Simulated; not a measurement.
# 7 guesses for ZrCl₅ and where they end

All numbers below come from DFT PBE, scalar-relativistic, plane waves, PAW. Settings: cutoff 420 eV, Γ-centred meshes spaced at most about 0.3 Å⁻¹, and about 0.25 Å⁻¹ or finer for metals (2π included), Gaussian smearing. Collinear spin in cells that started with moments and kept them past the coarse steps, no spin elsewhere.

Each guess was relaxed in cell and atoms at zero pressure, within the symmetry of its start. All energies are static (0 K, no zero-point motion). Coordination counts Cl atoms around Zr (those within 1.25 times the shortest such distance or 1.15 times the sum of covalent radii, 1.27 where that leaves under three; a plus sign parts nearer from farther groups; the shortest distance is added where it exceeds 1.18 times the sum of covalent radii).

```tsv
guess	made from	start group	V start (Å³/atom)	end group	V end (Å³/atom)	coordination at the end	gap on mesh (eV)	largest moment (μB)	E over the lowest end (meV/atom)
1	PrNi5 type	P6/mmm	27.7	P6/mmm	26.1	Zr 6	0	1.1	1091
2	Mg5Pd type	P-62m	31.0	P-62m	31.4	Zr 6	0	0.1	198
3	random cell	P6/mmm	32.5	P6/mmm	22.0	Zr 6+2	0	0.7	949
4	ZrNi5 type	F-43m	30.0	?	?	?	?	?	?
5	random cell	P-43m	28.6	P-43m	53.0	Zr 4	0	0.9	0
6	random cell	P-6m2	26.2	P-6m2	49.5	Zr 3+2	0.14	0.8	3
7	random cell	R-3m	27.0	R-3m	30.0	Zr 2+6	0	-	433
```

Guess 4 as it starts:

```
Zr Cl
1.0
     0.00000    4.48089    4.48089
     4.48089    0.00000    4.48089
     4.48089    4.48089    0.00000
Zr Cl
1 5
Direct
  0.00000 0.00000 0.00000
  0.25000 0.25000 0.25000
  0.12500 0.62500 0.62500
  0.62500 0.62500 0.62500
  0.62500 0.12500 0.62500
  0.62500 0.62500 0.12500
```

**Question.** Fill in the missing row: what does this guess relax into, and where does it rank?

**Answer.** It ends in space group F-43m (No. 216), with a = 7.908 Å, 20.6 Å³/atom and no gap, without spin. It lies 1.33 eV/atom over the lowest end, above guess 1 and so the highest of the set. Counting Cl atoms around Zr, this end has Zr 16 from 3.3 Å and the lowest (guess 5) has Zr 4.

Space group F-43m (No. 216). a = 7.908 Å, b = 7.908 Å, c = 7.908 Å, α = 90.00°, β = 90.00°, γ = 90.00°
```
atom  site  symmetry       x       y       z
  Zr    4a      -43m  0.0000  0.0000  0.0000
  Cl    4d      -43m  0.2500  0.2500  0.7500
  Cl   16e       .3m  0.1253  0.3747  0.1253
```

Formation energies are uncorrected and refer to the elements' standard structures at the same level (Cl₂ as a molecule).

**Question.** Is the lowest end bound against the elements?

**Answer.** Yes: its formation energy is −1.27 eV/atom. It lies below the elements, which doesn't yet make it stable against other compounds or structures.

For metals, differences of a few meV/atom aren't resolved. No dispersion correction is applied, so the spacing and binding between layers, chains or molecules are poorly described (P-43m, P-6m2, P-62m, P6/mmm at 26.1 Å³/atom), and this can change margins and order among such cells. Kohn–Sham gaps at this level usually fall short of measured ones. In R-3m, F-43m an odd number of electrons in the primitive cell allows no gap without spin; a larger cell or a magnetic state could open one. The magnetic state reached may not be the lowest. Cells relaxed within their symmetry can be saddle points. A lower structure may well exist outside this small set. Some structure types and database cells were kept out of the candidates from the start, so a known form may be missing.

Run times: 7 of the runs behind this (PBE cell relaxation; inputs of 6 atoms) took 16 s to 4.1 min of wall time each (median 1.7 min), on one thread of Intel Xeon Platinum 8581C (Emerald Rapids). Launch command: `dft run input.yaml --threads 1 --pin off --max-ram 2560MiB --backend cpu --events-out ev --progress --plain --runs-dir out`. The hosts were shared, so the times are rough. The program was a development build.
